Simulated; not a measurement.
Method: DFT PBE, scalar-relativistic, plane waves, PAW. All cells share a 420 eV cutoff and Γ-centred k meshes spaced at most about 0.3 Å⁻¹ (about 0.25 or finer for metals, 2π included). No spin polarisation.

All energies are static (0 K, no zero-point motion).

Two relaxed structures of Al5H:

1.

```
CELL_PARAMETERS angstrom
2.85410 0.00000 0.00000
-1.42705 2.47172 0.00000
0.00000 0.00000 12.28973
ATOMIC_POSITIONS crystal
Al 0.33333 0.66667 0.88275
Al 0.00000 0.00000 0.69150
Al 0.33333 0.66667 0.50000
Al 0.00000 0.00000 0.30850
Al 0.33333 0.66667 0.11725
H 0.00000 0.00000 0.00000
```

2.

```
CELL_PARAMETERS angstrom
0.00000 3.88612 3.88612
3.88612 0.00000 3.88612
3.88612 3.88612 0.00000
ATOMIC_POSITIONS crystal
Al 0.35856 0.88048 0.88048
Al 0.88048 0.35856 0.88048
Al 0.88048 0.88048 0.35856
Al 0.88048 0.88048 0.88048
Al 0.50000 0.50000 0.50000
H 0.75000 0.75000 0.75000
```

Question: Which form is favoured at zero pressure, and by what margin per atom?

Answer: Cell 1 is lower, by 0.37 eV/atom. Cell 1 has space group P-6m2 (No. 187), 14.4 Å³/atom and no gap on its mesh; cell 2 has space group F-43m (No. 216), 19.6 Å³/atom and no gap. Counting Al atoms around H (those within 1.25 times the shortest such distance or 1.15 times the sum of covalent radii, 1.27 where that leaves under three; the shortest distance is added where it exceeds 1.18 times the sum of covalent radii), cell 1 has H 6 from 2.2 Å and cell 2 has H 4. The denser one is the lower, and pressure would at first widen the difference. Even the lower one lies +0.16 eV/atom against the reference forms of the elements (uncorrected), so neither is stable at this level. In cell 1, Al on a site of symmetry 3m is surrounded by 3 H at 2.19 Å and 10 Al at 2.85–2.88 Å; around Al on a second site of symmetry 3m lie 12 Al at 2.85–2.87 Å; around H lie 6 Al at 2.19 Å; 1 more site not described. In cell 2, around Al on a site of symmetry 3m lie 1 H at 1.76 Å, 3 Al at 2.63 Å, 3 Al at 2.87 Å and 3 Al at 3.24 Å; around Al on a site of symmetry -43m lie 12 Al at 3.24 Å and 4 H at 3.37 Å; around H lie 4 Al at 1.76 Å and 4 Al at 3.37 Å. Both come from invented guesses.

With hydrogen, zero-point motion can shift such differences by 10 meV/atom or more. Cells relaxed within their symmetry can be saddle points.
